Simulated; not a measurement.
Ordered cells of (Zn,Cd)S on the zincblende lattice and the end members ZnS and CdS in the same lattice type (19.55 and 25.39 Å³ an atom), all relaxed with r2SCAN; x is the share of Cd. The cells were built from prototypes, so some may not be known phases; spin polarisation is off.

ZnCdS2 (R3m, 4 atoms):
Space group R3m:H (No. 160). a = 3.967 Å, b = 3.967 Å, c = 19.698 Å, α = 90.00°, β = 90.00°, γ = 120.00°
```
atom  site  symmetry       x       y       z
  Zn    3a        3m  0.0000  0.0000  0.0002
  Cd    3a        3m  0.3333  0.6667  0.1647
   S    3a        3m  0.3333  0.6667  0.0361
   S    3a        3m  0.6667  0.3333  0.2157
```

ZnCdS2 (P-4m2, 4 atoms):
Space group P-4m2 (No. 115). a = 3.957 Å, b = 3.957 Å, c = 5.700 Å, α = 90.00°, β = 90.00°, γ = 90.00°

| atom | site | symmetry | x | y | z |
| --- | --- | --- | --- | --- | --- |
| Zn | 1a | -4m2 | 0.0000 | 0.0000 | 0.0000 |
| S | 2g | 2mm. | 0.0000 | 0.5000 | 0.2240 |
| Cd | 1c | -4m2 | 0.5000 | 0.5000 | 0.5000 |

(1) How far does each cell lie from the end members in energy and in volume?

Answers

(1)

| cell | x | energy above the end members (meV/atom) | volume against the straight line (%) |
| --- | --- | --- | --- |
| ZnCdS2 (R3m, 4 atoms) | 0.500 | +34 | -0.4 |
| ZnCdS2 (P-4m2, 4 atoms) | 0.500 | +19 | -0.7 |

The energies are static r2SCAN values for these orderings, counted from the weighted end members.

Cost: 17 timed runs behind this (inputs of 2 to 4 atoms) took 1.1 to 87 s of wall time each (median 7.3 s), on 2 to 4 threads of various Arm Neoverse processors (where recorded). Of these: r2SCAN single point (4 runs), 1.7 to 46 s each; r2SCAN relaxation (4 runs), 4.8 to 77 s each. Each time covers all that its run computed. Some hosts were shared, and the program was a development build.
